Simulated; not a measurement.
## B₂O₃: energy above lowest point and pressure against volume per atom

Results calculated with a development build, not measured. Equation of state of a cubic crystal from periodic Kohn-Sham density functional theory without spin; pressure corrected for the finite basis.

Cell of the first row (space group Pn-3m, No. 224):
```
B2O3
1.0
      4.0746     0.0000     0.0000
      0.0000     4.0746     0.0000
      0.0000     0.0000     4.0746
B O
4 6
Direct
  0.25000 0.25000 0.25000
  0.75000 0.75000 0.25000
  0.75000 0.25000 0.75000
  0.25000 0.75000 0.75000
  0.50000 0.00000 0.00000
  0.00000 0.50000 0.00000
  0.00000 0.00000 0.50000
  0.50000 0.50000 0.00000
  0.50000 0.00000 0.50000
  0.00000 0.50000 0.50000
```

Settings of every row: formula B2O3; structure type cubic X2O3; functional PBE; spin treatment none; k mesh 13x13x13; occupation method fermi-dirac; occupation width 0.061225619 eV; wave cutoff 930 eV; datasets hand-made PAW; density cutoff ratio 5.

Limits: a cubic model structure, not a phase known at ambient conditions; modest k-mesh, values are not fully converged in k.

| row | volume per atom (Å³) | energy above lowest point (meV/atom) | pressure (GPa) |
| --- | --- | --- | --- |
| 1 | 6.765 | 20.79 | 16.369 |
| 2 | 6.909 | 8.86 | 10.306 |
| 3 | 7.053 | 2.1 | 4.84 |
| 4 | 7.197 | 0 | -0.088 |
| 5 | 7.341 | 2.11 | -4.528 |
| 6 | 7.484 | 8.01 | -8.529 |
| 7 | 7.628 | ? | ? |

Question: what energy above lowest point and pressure should row 7 give?

Worked fit of energy above lowest point. Take u = (V_r/V)^(2/3) − 1 with V_r = 7.125 Å³ an atom, which is twice the finite (Eulerian) strain; such expansions in the strain, on which the Birch-Murnaghan equation of state is built, carry the rest volume and the bulk modulus. The shown rows have u = 0.03517, 0.02074, 0.00679, -0.00668, -0.01971, -0.03224. Least squares give energy above lowest point = 0.492 + 154.41 × u + 12018.7 × u² meV/atom; a straight line predicts inner rows, each left out in turn, worse (root mean square 5.2 against 0.0081 meV/atom). The rows lie off it by 0.00, 0.00, 0.01, 0.00, -0.01, 0.00. Its lowest point lies at u = -0.0064, or V = 7.194 Å³ an atom, and the curvature there gives the bulk modulus at fixed shape and fractions, B = (4/9)(1 + u)² E″(u)/V = 235 GPa. The withheld row has u = -0.04446, so the fit gives 0.492 + 154.41 × (-0.04446) + 12018.7 × (-0.04446)² = 17.38 meV/atom.

The calculation gave 17.32 meV/atom. The fit lies 0.06 meV/atom (0.29 % of the column's range) above it; its largest miss of a shown row is 0.01 meV/atom. This row lies beyond the range of the fit.

Worked fit of pressure. Take u = (V_r/V)^(2/3) − 1 with V_r = 7.125 Å³ an atom, which is twice the finite (Eulerian) strain; such expansions in the strain, on which the Birch-Murnaghan equation of state is built, carry the rest volume and the bulk modulus. The shown rows have u = 0.03517, 0.02074, 0.00679, -0.00668, -0.01971, -0.03224. Least squares give pressure = 2.3149 + 365.384 × u + 935.92 × u² + 1065 × u³ GPa; a parabola predicts inner rows, each left out in turn, worse (root mean square 0.013 against 0.0052 GPa). The rows lie off it by 0.000, 0.001, 0.001, -0.004, 0.003, -0.001. The pressure vanishes at u = -0.0064, or V = 7.194 Å³ an atom, and there the bulk modulus at fixed shape and fractions is B = −V dP/dV = (2/3)(1 + u) dP/du = 234 GPa. The withheld row has u = -0.04446, so the fit gives 2.3149 + 365.384 × (-0.04446) + 935.92 × (-0.04446)² + 1065 × (-0.04446)³ = -12.174 GPa.

The calculation gave -12.133 GPa. The fit lies 0.041 GPa (0.14 % of the column's range) below it; its largest miss of a shown row is 0.004 GPa. This row lies beyond the range of the fit.
